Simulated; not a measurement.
Mg$_{2}$Ge, settings compared

Launch command:

```bash
dft run input.yaml --threads 1 --pin off --max-ram 2560MiB --backend cpu --events-out ev --progress --plain --runs-dir out
```

The input file (plane waves):

```yaml
crystal:
  lattice:
    - [0.0, 3.27799, 3.27799]
    - [3.27799, 0.0, 3.27799]
    - [3.27799, 3.27799, 0.0]
  atoms:
    - { symbol: Mg, position: [0.25, 0.25, 0.25] }
    - { symbol: Mg, position: [0.75, 0.75, 0.75] }
    - { symbol: Ge, position: [0.0, 0.0, 0.0] }
  symmetry: { tolerance: 0.0003 }
kpoints:
  mp_grid: { grid: [5, 5, 5], shift: [0, 0, 0] }
magnetization:
  spin_polarized: false
scf:
  occupations: { method: cold, width: 0.0105 }
hamiltonian:
  pseudopotentials: { kind: paw }
  xc: pbe
basis:
  ecutwfc: 420
output:
  forces: true
  stress: true
  eigenvalues: true
relax:
  max_steps: 40
  cell: {}
```

Origin of the cell: a known structure type with other elements, at an estimated volume, so it need not be a known compound.

Output of this run (shortened):

```
Pseudopotentials: kind: paw
Pseudopotential: Mg, paw, valence charge 10, recommended cutoff 420 eV (normal), Mg.paw
Pseudopotential: Ge, paw, valence charge 14, recommended cutoff 420 eV (normal), Ge.paw
Functional definition: PBE
  exchange = pbe_x(kappa = kappa, mu = beta*pi^2/3)
  correlation = pbe_c(beta = beta)
Crystal: 3 atoms, lattice volume = 70.445 Å³
Basis set: ecut = 420 eV, 1411 PW (Γ), exchange–correlation on 64×64×64 points (8 copies of the dense FFT grid, shifted against one another)
Bands: 21, of which v1, the nominal top of the filled ones, is band 17 counted from 1 (16 counted from 0)
Symmetry: 48 space group operations
Space group: Fm-3m (ITA 225), of the structure as read, at distance tolerance 1.2e-3 Å
k-points: 10 of 125
[… 4 lines left out …]
Initial density: superposition of atomic densities (neutral atoms: chi_scale 0, normalization atom), corrected by the library's trained network
Functional: x = pbe(κ = 0.804, μ = 0.219515), c = pbe(β = 0.066725)
SCF iter   1: F=—  HF=-8143.313319 eV  Δρ=2.76e-3  dr2=1.54e-2
SCF iter   2: F=—  HF=-8143.308596 eV  S|Δr|=    0.00e0  Δρ=8.68e-4  dr2=6.91e-4
SCF iter   3: F=—  HF=-8143.308697 eV  S|Δr|=    0.00e0  Δρ=4.39e-4  dr2=1.62e-4
SCF iter   4: F=—  HF=-8143.308770 eV  S|Δr|=    0.00e0  Δρ=9.95e-5  dr2=9.31e-6
SCF iter   5: F=—  HF=-8143.308764 eV  S|Δr|=    0.00e0  Δρ=1.60e-5  dr2=1.34e-7
SCF iter   6: F=-8143.308764 eV  HF=-8143.308764 eV  S|Δr|=    0.00e0  Δρ=3.22e-6  dr2=6.18e-9
relax step   1: F+E_penalty+E_count = -8143.308764 eV  Δ(F+E_penalty+E_count) = +0.000e0 eV  max|allowed force component| = 1.812e-17 eV/Å  Δτ_max = 0.0000 Å  P = -2.855 GPa  Ω = 70.445 Å³  ( […]
relax step   2: F+E_penalty+E_count = -8143.350138 eV  Δ(F+E_penalty+E_count) = -4.137e-2 eV  max|allowed force component| = 1.018e-16 eV/Å  Δτ_max = 0.0000 Å  P = +0.314 GPa  Ω = 65.637 Å³ […]
relax step   3: F+E_penalty+E_count = -8143.350499 eV  Δ(F+E_penalty+E_count) = -3.609e-4 eV  max|allowed force component| = 8.943e-17 eV/Å  Δτ_max = 0.0000 Å  P = -0.033 GPa  Ω = 66.084 Å³ […]
relax step   4: F+E_penalty+E_count = -8143.350220 eV  Δ(F+E_penalty+E_count) = +2.786e-4 eV  max|allowed force component| = 5.937e-17 eV/Å  Δτ_max = 0.0000 Å  P = -0.031 GPa  Ω = 66.084 Å³  stress off target by 3.09e-2 GPa […]
SCF 4 converged in 5 iterations: F = -8143.350220 eV  dr2 = 1.62e-11
basis re-selected at this cell: Δ(F+E_penalty+E_count) = +2.786e-4 eV, ΔP = +0.002 GPa vs the last step (what re-selecting the basis moved, of the pressure what is left beyond the Pulay corre […]
SCF converged after 5 iterations
Stability not checked: this state was not tested for a lower state beside it, because cold or Methfessel-Paxton smearing, or corrected tetrahedra, fill the levels in a way that the test cannot read (fill_not_monotonic; […]
Free energy (F): -8143.350220 eV
Harris-Foulkes:  -8143.350220 eV  (|F-HF|=1.82e-12)
Internal energy: -8143.350220 eV  (E = F + TS)
E sigma→0 (E₀):  -8143.350220 eV
Fermi energy:    6.986491 eV
--- Per-component energies (eV) ---
  E_band       = -857.153889
  E_kinetic    = 263.059865
  E_local      = -5763.800180  (includes V_loc(G=0)·N_el)
  E_nonlocal   = 609.292816
  E_hartree    = 2272.016018
  E_xc         = -133.612565
  E_vxc        = -139.576482  (∫ρ·V_xc dr)
  E_paw        = -2605.145999  (= ΣΔE_a)
  E_vpaw       = -370.162217  (= ΣTr[D̂ρ^β])
  E_aug_tail   = 0.000265  (compensation charges beyond the density's cutoff)
  E_ewald      = -2785.160440
  E_smearing   = 0.000000  (= −TS)
  Σ components = -8143.350220   (vs F -8143.350220, Δ=0.00e0)
--- Forces (eV/Å), atoms counted from 1 ---
  atom   1  Mg     0.000000     0.000000     0.000000
  atom   2  Mg    -0.000000    -0.000000    -0.000000
  atom   3  Ge     0.000000    -0.000000    -0.000000
  max |Σ_I F_I| component: 9.25e-18 eV/Å
--- Stress (GPa, compression-positive) ---
       -0.030899       0.000000      -0.000000
       -0.000000      -0.030899      -0.000000
        0.000000      -0.000000      -0.030899
  P = ⅓ Tr σ = -0.0309 GPa (-0.309 kbar)
--- Relaxed structure (3 steps of the walk, 3 accepted, 1 SCFs on fresh bases) ---
  F+E_penalty+E_count = -8143.350220 eV   max|allowed force component| = 5.937e-17 eV/Å   (the final SCF, on the basis selected at the relaxed cell)
  cell:  # Å, volume = 66.0836 Å³
    - [0.0, 3.208889, 3.208889]
    - [3.208889, 0.0, 3.208889]
    - [3.208889, 3.208889, 0.0]
  atoms:
    - { symbol: Mg, position: [0.25, 0.25, 0.25] }
    - { symbol: Mg, position: [0.750000, 0.750000, 0.750000] }
    - { symbol: Ge, position: [0.0, 0.0, 0.0] }
```

The same input was run again with these changes:

1. `scf.occupations.method` cold → fermi_dirac; `scf.occupations.width` 0.0105 → 0.15; `magnetization` { spin_polarized: false } → { spin_polarized: true } (starts: small); `scf.eigensolver.kind` default → davidson; `basis.precision` default → f64; typed moments: Mg1 0.2, Mg2 0.2, Ge3 0.2
2. `scf.mixing.preconditioner` default → local_kerker; `scf.n_extra_bands` default → 2; `hamiltonian.xc` pbe → r2scan
3. `crystal.symmetry` { tolerance: 0.0003 } → { detect: false }; `scf.mixing.preconditioner` default → resta
4. `scf.lower_state_search` default → "off"

```json
{"run": "base", "end": "converged", "SCF iterations": "20", "volume (Å³/atom)": "22.03", "max force component (eV/Å)": "0.000", "moment (μB)": "–", "ΔE(σ→0) (meV/atom)": "0"}
{"run": "1", "end": "converged", "SCF iterations": "31", "volume (Å³/atom)": "22.03", "max force component (eV/Å)": "0.000", "moment (μB)": "0.00", "ΔE(σ→0) (meV/atom)": "1.88"}
{"run": "2", "end": "converged", "SCF iterations": "28", "volume (Å³/atom)": "21.48", "max force component (eV/Å)": "0.000", "moment (μB)": "–", "ΔE(σ→0) (meV/atom)": "–"}
{"run": "3", "end": "converged", "SCF iterations": "28", "volume (Å³/atom)": "22.01", "max force component (eV/Å)": "0.001", "moment (μB)": "–", "ΔE(σ→0) (meV/atom)": "0.00"}
{"run": "4", "end": "converged", "SCF iterations": "20", "volume (Å³/atom)": "22.03", "max force component (eV/Å)": "0.000", "moment (μB)": "–", "ΔE(σ→0) (meV/atom)": "0.00"}
```

Energies are compared only where functional, datasets, charge and starting cell are the same.

Caveats of the base run: the relaxation held the start's symmetry, so the end may be a saddle point.

Run 1: a starting moment was lost; the k mesh is coarse if the cell is a metal.
Run 2: the cutoff lies below the datasets' advice.
Run 3: the displaced walk ended near the symmetry of the start; the program displaced the start to leave a saddle point.

Time of the base run: 3.8 s on 1 thread of Arm Neoverse V2, on a shared host, peak memory 0.31 GiB, from the program's own first density.
